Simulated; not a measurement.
input.yaml

```yaml
crystal:
  lattice:
    - [-3.3602422188, 3.8132112167, 1.480785356]
    - [3.8132112167, -3.3602422188, 1.480785356]
    - [2.1220578976, 2.1220578976, -0.6511718066]
  atoms:
    - { symbol: Hf, position: [0.0204362, 0.9795638, 1.0] }
    - { symbol: Hf, position: [0.7295638, 0.2704362, 0.5] }
hamiltonian:
  xc: r2scan
  pseudopotentials:
    kind: paw
    paw:
      Hf: "pseudopotentials/Hf.paw"
basis:
  ecutwfc: 500
  fft_grid_basis: typed
kpoints:
  mp_grid: { grid: [18, 18, 17], shift: [0, 0, 0] }
magnetization:
  spin_polarized: false
scf:
  occupations: { method: fermi_dirac, width: 0.1 }
output:
  write_density: true
  write_potential: true
  elf: true
  volumetric_format: npy
```

Terminal output

```
Engine: dft, x86_64-unknown-linux-gnu
Pseudopotentials: kind: paw
Pseudopotential: Hf, paw, valence charge 26, recommended cutoff 500 eV (meta_gga) 
Functional definition: r2SCAN
  parameter k0 = 0.174
  parameter k1 = 0.065
  parameter a1 = 4.9479
  exchange = r2scan_x(k0 = k0, k1 = k1, a1 = a1)
  correlation = r2scan_c
Crystal: 2 atoms, lattice volume = 47.198 Å³
Basis set: ecut = 500 eV, 1221 PW (Γ), exchange–correlation on 160×160×96 points (64 copies of the dense FFT grid, shifted against one another)
Bands: 32, of which v1, the nominal top of the filled ones, is band 26 counted from 1 (25 counted from 0)
Symmetry: 4 space group operations
Space group: C2/c (ITA 15), of the structure as read, at distance tolerance 3.6e-5 Å
k-points: 1459 of 5508
Non-local potential: Hf, projectors of the file, l = 0: 3, l = 1: 2, l = 2: 2, l = 3: 3
PAW form: soft (Blöchl's): semilocal exchange-correlation on the pseudo side does not see the compensation charge
PAW frozen core: Hf, regenerated for the run's functional (the file was generated under x = pbe(κ = 0.804, μ = 0.2195149727645171), c = pbe(β = 0.06672455060314922))
PAW one-centre angular grid: Hf, 974 points (default); XC on 160 Gauss nodes
Initial density: superposition of atomic densities (neutral atoms: chi_scale 0, normalization atom), corrected by the library's trained network
Initial wavefunctions: pseudopotential atomic-orbital guess
Functional: x = r2scan, c = r2scan; τ floored in thin density (d = 2e-4 eV/Å³)
SCF iter   1: F=—  HF=-31465.682440 eV  |F-HF|=—  |Δ(HF+E_count)|=         —  Δρ=8.59e-3  dr2=2.45e-2  dr2_τ=3.37e-2  ethr=1.77e-3  ⟨swp⟩=4.1  Hψ=151139  notcnv=0
SCF iter   2: F=—  HF=-31465.695901 eV  |F-HF|=—  |Δ(HF+E_count)|=   1.35e-2  Δρ=4.31e-3  dr2=7.25e-3  dr2_τ=1.78e-3  ethr=4.71e-5  ⟨swp⟩=2.0  Hψ=105125  notcnv=0
SCF iter   3: F=—  HF=-31465.696381 eV  |F-HF|=—  |Δ(HF+E_count)|=   4.80e-4  Δρ=3.44e-3  dr2=4.86e-3  dr2_τ=2.61e-4  ethr=1.39e-5  ⟨swp⟩=2.0  Hψ=67279  notcnv=0
SCF iter   4: F=—  HF=-31465.698912 eV  |F-HF|=—  |Δ(HF+E_count)|=   2.53e-3  Δρ=4.72e-4  dr2=9.74e-5  dr2_τ=1.45e-5  ethr=9.34e-6  ⟨swp⟩=2.0  Hψ=79459  notcnv=0
SCF iter   5: F=—  HF=-31465.698943 eV  |F-HF|=—  |Δ(HF+E_count)|=   3.08e-5  Δρ=1.66e-4  dr2=1.70e-5  dr2_τ=8.88e-7  ethr=1.87e-7  ⟨swp⟩=2.9  Hψ=89015  notcnv=0
SCF iter   6: F=—  HF=-31465.698946 eV  |F-HF|=—  |Δ(HF+E_count)|=   3.01e-6  Δρ=2.74e-5  dr2=2.36e-7  dr2_τ=2.65e-8  ethr=3.27e-8  ⟨swp⟩=2.0  Hψ=80619  notcnv=0
SCF iter   7: F=-31465.698946 eV  HF=-31465.698946 eV  |F-HF|=3.15e-9  |Δ(HF+E_count)|=   1.20e-7  Δρ=8.95e-6  dr2=3.40e-8  dr2_τ=2.60e-9  ethr=1.92e-10  ⟨swp⟩=4.8  Hψ=159502  notcnv=0
SCF 1 converged in 7 iterations: F = -31465.698946 eV  dr2 = 3.40e-8
SCF converged after 7 iterations
Free energy (F): -31465.698946 eV
Harris-Foulkes:  -31465.698946 eV  (|F-HF|=3.15e-9)
Internal energy: -31465.661066 eV  (E = F + TS)
E sigma→0 (E₀):  -31465.680006 eV
Entropy (-TS):   -0.037880 eV (-18.940 meV/atom)
Fermi energy:    18.503396 eV
--- Per-component energies (eV) ---
  E_band       = -22.403845
  E_kinetic    = 850.042025
  E_local      = -10857.202219  (includes V_loc(G=0)·N_el)
  E_nonlocal   = -2497.353445
  E_hartree    = 5099.862328
  E_xc         = -566.793640
  E_vxc        = -586.918568  (∫ρ·V_xc dr)
  E_paw        = -13904.771157  (= ΣΔE_a)
  E_vpaw       = 2840.191123  (= ΣTr[D̂ρ^β])
  E_aug_tail   = -0.000002  (compensation charges beyond the density's cutoff)
  E_vtau       = 29.120125  (kinetic-family band-sum trace: ∫τ·v_τ [+ j·A + Jᵃ·Aᵃ] dr)
  E_ewald      = -9590.088000
  E_core_change = 0.643044  (= ΣΔE_core)
  E_smearing   = -0.037880  (= −TS)
  E_closure    = 0.000000  (closes the sum)
  Σ components = -31465.698946   (vs F -31465.698946, Δ=0.00e0)
--- Band table (eV; the first three rows and the last of 1459) ---
  k-point 0: bands = ["-45.0848", "-44.9944", "-13.4686", "-12.9205", "-12.8827", "-12.6820", "-12.6690", "-12.6504", "6.4913", "6.5177", "6.5227", "6.5325", "6.5351", "6.5379", "6.5383", "6.5394", "6.5640", "6.5683", "6.5724", "6.5848", "6.5849", "6.6111", "11.1978", "15.0297", "16.6095", "18.3795", "19.0124", "20.3953", "21.6519", "21.9728", "23.3496", "23.9372"]
  k-point 1: bands = ["-45.0830", "-44.9940", "-13.4617", "-12.9440", "-12.8792", "-12.6819", "-12.6723", "-12.6687", "6.4923", "6.5156", "6.5238", "6.5307", "6.5355", "6.5376", "6.5394", "6.5404", "6.5637", "6.5668", "6.5731", "6.5854", "6.5858", "6.6092", "11.2873", "15.1204", "16.6459", "18.3454", "19.0631", "20.2925", "21.6377", "21.9548", "23.1191", "24.1038"]
  k-point 2: bands = ["-45.0775", "-44.9931", "-13.4421", "-13.0075", "-12.8693", "-12.7340", "-12.6819", "-12.6714", "6.4946", "6.5108", "6.5265", "6.5275", "6.5349", "6.5372", "6.5413", "6.5434", "6.5633", "6.5636", "6.5751", "6.5869", "6.5878", "6.6038", "11.5499", "15.3739", "16.7531", "18.2302", "19.2169", "20.0224", "21.5883", "21.9468", "22.6916", "24.3537"]
  k-point 1458: bands = ["-45.0099", "-45.0037", "-13.5638", "-13.5607", "-12.8242", "-12.8042", "-12.7424", "-12.7198", "6.4861", "6.4863", "6.5222", "6.5268", "6.5370", "6.5403", "6.5541", "6.5545", "6.5681", "6.5709", "6.5856", "6.5862", "6.5863", "6.5886", "14.9603", "14.9719", "18.3548", "18.4381", "18.8823", "19.2068", "21.1440", "21.1748", "23.5932", "23.9367"]
```

Command:

```sh
dft run input.yaml --threads 1 --pin off --max-ram 3584MiB --backend cpu --events-out ev --progress --plain --runs-dir out
```

On 1 thread of Intel(R) Xeon(R) Platinum 8259CL CPU @ 2.50GHz (Skylake/Cascade Lake) (shared host) this took about 330 s of wall time and 330 s of CPU time.
